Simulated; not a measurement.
Eigenvalues along a path: In₂Au

```yaml
crystal:
  lattice:
    - [0.00000, 3.34502, 3.34502]
    - [3.34502, 0.00000, 3.34502]
    - [3.34502, 3.34502, 0.00000]
  atoms:
    - { symbol: In, position: [0.25000, 0.25000, 0.25000] }
    - { symbol: In, position: [0.75000, 0.75000, 0.75000] }
    - { symbol: Au, position: [0.00000, 0.00000, 0.00000] }
```

The cell comes from a relaxation on PAW files under the same functional, begun from a database entry that needn't be the ground state.

Computed with an electronic-structure code; functional PBE, scalar-relativistic. Settings: a Γ-centred 10×10×10 k mesh, Fermi–Dirac smearing of 0.05 eV, no spin polarisation. Methods: LAPW: all electrons, basis error target 0.5 meV/atom.

Spin–orbit coupling is left out, which matters for the heavy atoms. The relaxed volume lies +9 % from the database entry's, so this cell isn't the real material's; missing dispersion or a faulty entry can cause that.

Path points, in fractions of the reciprocal vectors: Γ (0.000, 0.000, 0.000), X (0.500, 0.000, 0.500), U (0.625, 0.250, 0.625), K (0.375, 0.375, 0.750), L (0.500, 0.500, 0.500), W (0.500, 0.250, 0.750). The distance column jumps between branches of the path. Levels in eV from the Fermi level; bands 25 to 49, counted from the lowest band of the run. The gap is zero, the pressure -0.01 GPa.

```
# k(1/Å) point b25 b26 b27 b28 b29 b30 b31 b32 b33 b34 b35 b36 b37 b38 b39 b40 b41 b42 b43 b44 b45 b46 b47 b48 b49
0.000 Γ -14.75 -14.75 -14.63 -14.63 -14.63 -14.41 -14.41 -14.41 -14.26 -14.26 -9.37 -5.23 -5.23 -5.23 -4.49 -4.49 -0.12 2.89 2.89 2.89 3.59 3.59 3.59 3.77 5.47
0.134 - -14.75 -14.74 -14.63 -14.63 -14.63 -14.42 -14.42 -14.41 -14.28 -14.26 -9.29 -5.28 -5.21 -5.21 -4.50 -4.49 -0.17 2.14 2.14 2.48 3.16 4.32 4.32 4.54 5.28
0.268 - -14.75 -14.70 -14.64 -14.61 -14.61 -14.43 -14.43 -14.41 -14.32 -14.26 -9.06 -5.42 -5.16 -5.16 -4.55 -4.49 -0.29 1.18 1.18 1.18 3.89 3.99 5.12 5.12 6.18
0.403 - -14.74 -14.66 -14.64 -14.59 -14.59 -14.45 -14.45 -14.41 -14.39 -14.26 -8.68 -5.60 -5.06 -5.06 -4.61 -4.49 -0.41 -0.20 0.30 0.30 3.34 4.95 5.78 5.78 7.27
0.537 - -14.73 -14.67 -14.58 -14.56 -14.56 -14.47 -14.47 -14.47 -14.40 -14.26 -8.15 -5.78 -4.94 -4.94 -4.71 -4.49 -1.55 -0.48 -0.46 -0.46 2.88 6.22 6.48 6.48 8.21
0.671 - -14.72 -14.68 -14.54 -14.54 -14.54 -14.52 -14.49 -14.49 -14.40 -14.26 -7.49 -5.93 -4.85 -4.80 -4.80 -4.49 -2.79 -1.07 -1.07 -0.53 2.58 7.25 7.25 7.59 8.99
0.805 - -14.72 -14.69 -14.58 -14.52 -14.52 -14.50 -14.50 -14.48 -14.39 -14.26 -6.70 -6.02 -5.15 -4.69 -4.69 -4.49 -3.71 -1.48 -1.48 -0.56 2.41 8.02 8.02 8.82 9.73
0.939 X -14.72 -14.69 -14.60 -14.52 -14.52 -14.50 -14.50 -14.47 -14.39 -14.26 -6.05 -5.98 -5.70 -4.64 -4.64 -4.49 -4.03 -1.62 -1.62 -0.56 2.36 8.42 8.42 9.39 10.22
0.987 - -14.72 -14.69 -14.60 -14.52 -14.52 -14.50 -14.50 -14.47 -14.39 -14.27 -6.06 -5.98 -5.70 -4.64 -4.63 -4.49 -4.04 -1.74 -1.61 -0.45 2.40 8.31 8.31 9.39 10.01
1.034 - -14.71 -14.69 -14.60 -14.52 -14.52 -14.51 -14.50 -14.47 -14.39 -14.27 -6.06 -5.99 -5.67 -4.64 -4.59 -4.50 -4.06 -1.99 -1.56 -0.21 2.51 8.05 8.06 9.38 9.56
1.081 - -14.71 -14.69 -14.60 -14.51 -14.51 -14.51 -14.51 -14.46 -14.40 -14.28 -6.07 -6.00 -5.63 -4.65 -4.53 -4.51 -4.11 -2.28 -1.49 0.05 2.71 7.71 7.73 9.12 9.35
1.129 - -14.70 -14.68 -14.61 -14.52 -14.51 -14.51 -14.51 -14.46 -14.40 -14.29 -6.09 -6.01 -5.56 -4.66 -4.53 -4.45 -4.17 -2.56 -1.39 0.30 2.98 7.32 7.38 8.70 9.28
1.176 - -14.69 -14.67 -14.61 -14.52 -14.51 -14.51 -14.51 -14.45 -14.41 -14.31 -6.14 -6.02 -5.48 -4.67 -4.54 -4.35 -4.26 -2.81 -1.27 0.51 3.33 6.93 7.03 8.30 9.17
1.224 - -14.67 -14.66 -14.61 -14.53 -14.52 -14.51 -14.50 -14.44 -14.42 -14.32 -6.20 -6.03 -5.38 -4.68 -4.56 -4.36 -4.23 -3.00 -1.12 0.70 3.74 6.53 6.68 7.93 9.03
1.271 U -14.66 -14.65 -14.62 -14.54 -14.52 -14.50 -14.50 -14.44 -14.43 -14.34 -6.29 -6.03 -5.26 -4.70 -4.58 -4.47 -4.10 -3.15 -0.95 0.86 4.20 6.13 6.34 7.59 8.83
1.846 K -14.66 -14.65 -14.62 -14.54 -14.52 -14.50 -14.50 -14.44 -14.43 -14.34 -6.29 -6.03 -5.26 -4.70 -4.58 -4.47 -4.10 -3.15 -0.95 0.86 4.20 6.13 6.34 7.59 8.83
1.989 - -14.64 -14.61 -14.60 -14.56 -14.54 -14.49 -14.48 -14.45 -14.41 -14.40 -6.76 -6.02 -4.98 -4.76 -4.64 -4.62 -3.59 -3.30 -0.33 1.29 5.00 5.40 5.49 7.01 7.88
2.131 - -14.66 -14.60 -14.56 -14.54 -14.53 -14.50 -14.49 -14.47 -14.45 -14.37 -7.41 -5.95 -5.00 -4.84 -4.63 -4.50 -2.96 -2.96 0.42 1.72 3.98 4.60 5.40 7.03 7.37
2.273 - -14.68 -14.62 -14.58 -14.57 -14.54 -14.50 -14.46 -14.44 -14.44 -14.33 -8.06 -5.82 -5.05 -4.94 -4.61 -4.47 -2.21 -2.13 1.26 2.22 3.10 3.96 4.91 6.31 6.59
2.416 - -14.71 -14.65 -14.63 -14.60 -14.58 -14.46 -14.44 -14.43 -14.38 -14.30 -8.61 -5.64 -5.10 -5.05 -4.57 -4.49 -1.40 -1.01 2.13 2.41 2.74 3.48 4.59 5.75 5.89
2.558 - -14.73 -14.70 -14.63 -14.62 -14.61 -14.44 -14.43 -14.42 -14.31 -14.28 -9.03 -5.44 -5.16 -5.14 -4.53 -4.50 -0.65 0.32 2.05 2.91 3.15 3.15 4.61 5.26 5.43
2.700 - -14.75 -14.74 -14.63 -14.63 -14.63 -14.42 -14.42 -14.42 -14.27 -14.26 -9.28 -5.29 -5.21 -5.21 -4.50 -4.49 -0.21 1.79 2.29 2.95 3.30 3.43 4.42 4.83 5.39
2.843 Γ -14.75 -14.75 -14.63 -14.63 -14.63 -14.41 -14.41 -14.41 -14.26 -14.26 -9.37 -5.23 -5.23 -5.23 -4.49 -4.49 -0.12 2.89 2.89 2.89 3.59 3.59 3.59 3.77 5.47
2.959 - -14.75 -14.75 -14.63 -14.63 -14.63 -14.42 -14.42 -14.42 -14.26 -14.26 -9.31 -5.27 -5.21 -5.21 -4.49 -4.49 -0.18 2.05 2.62 2.62 3.43 3.81 3.81 4.82 5.48
3.075 - -14.73 -14.73 -14.63 -14.62 -14.62 -14.42 -14.42 -14.42 -14.28 -14.28 -9.14 -5.38 -5.17 -5.17 -4.51 -4.51 -0.57 1.24 2.19 2.19 3.51 4.00 4.00 4.93 5.66
3.191 - -14.70 -14.70 -14.62 -14.61 -14.61 -14.44 -14.44 -14.43 -14.32 -14.32 -8.86 -5.53 -5.12 -5.12 -4.52 -4.52 -1.46 1.02 1.77 1.77 3.47 3.95 3.95 5.06 6.14
3.307 - -14.66 -14.66 -14.61 -14.59 -14.59 -14.45 -14.45 -14.45 -14.36 -14.36 -8.49 -5.70 -5.06 -5.06 -4.52 -4.52 -2.50 1.07 1.41 1.41 3.22 3.77 3.77 5.63 6.83
3.423 - -14.62 -14.62 -14.60 -14.57 -14.57 -14.47 -14.47 -14.47 -14.40 -14.40 -8.06 -5.85 -5.02 -5.02 -4.51 -4.51 -3.43 1.14 1.14 1.18 2.95 3.59 3.59 6.51 7.60
3.540 - -14.58 -14.57 -14.57 -14.54 -14.54 -14.49 -14.49 -14.49 -14.45 -14.45 -7.65 -5.98 -5.00 -5.00 -4.50 -4.50 -4.13 0.96 0.96 1.28 2.74 3.47 3.47 7.61 8.33
3.656 L -14.56 -14.52 -14.52 -14.52 -14.52 -14.51 -14.51 -14.50 -14.50 -14.50 -7.45 -6.04 -5.00 -5.00 -4.49 -4.49 -4.40 0.90 0.90 1.32 2.66 3.43 3.43 8.69 8.69
3.751 - -14.57 -14.54 -14.54 -14.53 -14.53 -14.51 -14.51 -14.50 -14.48 -14.48 -7.41 -6.04 -4.99 -4.99 -4.49 -4.47 -4.41 0.16 0.75 1.94 2.44 3.63 3.89 7.93 8.59
3.846 - -14.58 -14.57 -14.57 -14.55 -14.52 -14.51 -14.50 -14.48 -14.46 -14.46 -7.29 -6.04 -4.98 -4.95 -4.52 -4.43 -4.42 -0.75 0.32 2.33 2.43 4.27 4.71 7.20 8.08
3.940 - -14.60 -14.59 -14.58 -14.56 -14.52 -14.51 -14.49 -14.47 -14.43 -14.43 -7.09 -6.05 -4.97 -4.89 -4.58 -4.43 -4.33 -1.61 -0.25 2.44 2.71 5.17 5.60 6.62 7.44
4.035 - -14.61 -14.61 -14.60 -14.57 -14.52 -14.51 -14.48 -14.45 -14.41 -14.41 -6.82 -6.05 -4.96 -4.82 -4.67 -4.42 -4.17 -2.38 -0.83 2.68 2.91 5.57 6.50 6.77 6.82
4.130 - -14.63 -14.63 -14.61 -14.57 -14.51 -14.51 -14.48 -14.45 -14.40 -14.40 -6.51 -6.06 -4.96 -4.84 -4.71 -4.39 -3.98 -3.03 -1.36 2.97 3.10 5.22 6.26 7.32 7.82
4.225 - -14.64 -14.64 -14.62 -14.58 -14.51 -14.51 -14.47 -14.44 -14.39 -14.39 -6.21 -6.06 -5.01 -4.96 -4.66 -4.34 -3.79 -3.51 -1.74 3.22 3.26 4.89 5.85 7.97 8.93
4.320 W -14.64 -14.64 -14.62 -14.58 -14.51 -14.51 -14.47 -14.44 -14.39 -14.39 -6.07 -6.07 -5.11 -4.97 -4.63 -4.28 -3.71 -3.71 -1.89 3.33 3.33 4.76 5.68 8.23 9.57
4.387 - -14.65 -14.63 -14.63 -14.57 -14.51 -14.51 -14.48 -14.43 -14.41 -14.36 -6.07 -6.06 -5.20 -4.87 -4.64 -4.28 -3.94 -3.45 -1.88 2.61 4.09 4.43 6.06 8.24 9.56
4.454 - -14.67 -14.65 -14.62 -14.55 -14.51 -14.51 -14.49 -14.43 -14.42 -14.34 -6.07 -6.05 -5.34 -4.73 -4.64 -4.25 -4.14 -3.16 -1.85 1.91 3.91 4.88 6.72 8.26 9.54
4.521 - -14.68 -14.66 -14.61 -14.54 -14.51 -14.51 -14.50 -14.44 -14.41 -14.31 -6.07 -6.03 -5.46 -4.64 -4.62 -4.31 -4.21 -2.84 -1.81 1.26 3.41 5.69 7.45 8.30 9.51
4.588 - -14.70 -14.68 -14.61 -14.52 -14.52 -14.51 -14.50 -14.46 -14.40 -14.29 -6.06 -6.01 -5.57 -4.64 -4.55 -4.45 -4.15 -2.50 -1.75 0.66 2.98 6.52 8.22 8.34 9.47
4.655 - -14.71 -14.69 -14.60 -14.52 -14.51 -14.51 -14.50 -14.46 -14.40 -14.28 -6.06 -5.99 -5.64 -4.64 -4.55 -4.51 -4.09 -2.14 -1.69 0.11 2.65 7.33 8.38 9.01 9.43
4.722 - -14.71 -14.69 -14.60 -14.52 -14.52 -14.51 -14.50 -14.47 -14.39 -14.27 -6.06 -5.98 -5.69 -4.64 -4.62 -4.49 -4.05 -1.80 -1.64 -0.35 2.43 8.06 8.41 9.40 9.78
4.790 X -14.72 -14.69 -14.60 -14.52 -14.52 -14.50 -14.50 -14.47 -14.39 -14.26 -6.05 -5.98 -5.70 -4.64 -4.64 -4.49 -4.03 -1.62 -1.62 -0.56 2.36 8.42 8.42 9.39 10.22
```

The run behind this (3 atoms in its input) took 83 s on one thread of Arm Neoverse V1, with a peak memory of 0.6 GiB. Command: `dft run input.yaml --threads 1 --pin off --max-ram 3072MiB --backend cpu --events-out ev --progress --plain --runs-dir out`. The host was shared, and the program was a development build.
